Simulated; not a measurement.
As, omega (AlB2-type): geometry optimisation

All numbers below come from DFT, revPBE, plane waves (420 eV) with PAW, scalar-relativistic. The PAW files were generated under PBE, with cores re-solved for the functional.

k-point mesh 8×8×11, Fermi-Dirac smearing 0.1 eV, no spin polarisation. Cell and atoms relax.

Starting structure:

```
CELL_PARAMETERS angstrom
4.69391 0.00000 0.00000
-2.34695 4.06504 0.00000
0.00000 0.00000 2.87736
ATOMIC_POSITIONS crystal
As 0.00000 0.00000 0.00000
As 0.33333 0.66667 0.50000
As 0.66667 0.33333 0.50000
```

The pressure at the start is 6.0 GPa. By how much does the volume change?

From 18.30 to 19.49 Å³ per atom, 6.5 %. The final cell has a = 4.874 Å, c = 2.842 Å (c/a = 0.583).

How much energy does the relaxation gain?

35.3 meV per atom.

Timing: the revPBE relaxation behind this (3 atoms in its input) took 12 s on 2 threads (processor not recorded). The program was a development build.
